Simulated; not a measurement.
The cell below belongs to a search over invented structures; it isn't taken from experiment.

Input and command of a plane-wave DFT calculation:

```yaml
crystal:
  lattice:
    - [7.289588896, -2.1043259696, 0.0177176062]
    - [7.289588896, 2.1043259696, 0.0177176062]
    - [-2.5331477084, 0.0, 7.280999618]
  atoms:
    - { symbol: Cs, position: [0.5, 0.5, 0.0] }
    - { symbol: Li, position: [0.0, 0.0, 0.5] }
    - { symbol: Cr, position: [0.3287031878, 0.3287031878, 0.4329998009], spin: 2.87 }
    - { symbol: Cr, position: [0.6712968122, 0.6712968122, 0.5670001991], spin: 2.87 }
    - { symbol: Te, position: [0.8067190623, 0.8067190623, 0.1742706606], spin: -0.14 }
    - { symbol: Te, position: [0.1932809377, 0.1932809377, 0.8257293394], spin: -0.14 }
    - { symbol: S, position: [0.1635829555, 0.1635829555, 0.3971341655], spin: -0.15 }
    - { symbol: S, position: [0.8364170445, 0.8364170445, 0.6028658345], spin: -0.15 }
    - { symbol: S, position: [0.5, 0.5, 0.5] }
basis:
  ecutwfc: 500
kpoints:
  mp_grid: { grid: [8, 8, 4] }
hamiltonian:
  xc: r2scan
scf:
  occupations: { method: gaussian, width: 0.1 }
output:
  forces: true
  stress: true
  eigenvalues: true
  populations: true
magnetization:
  spin_polarized: true
```

```bash
dft run input.yaml --threads 1 --pin off --max-ram 2816MiB --backend cpu --events-out ev --progress --plain --runs-dir out
```

Processor: Intel(R) Xeon(R) Platinum 8488C (Sapphire Rapids), 1 thread, on a host shared with other jobs.

Problem. How long does it run, and how much memory does it take?

Solution. About 7 min, peak memory 2.4 GiB. It solves 58 bands at 78 k points (after reduction by symmetry) with about 5647 plane waves, in 23 SCF iterations.
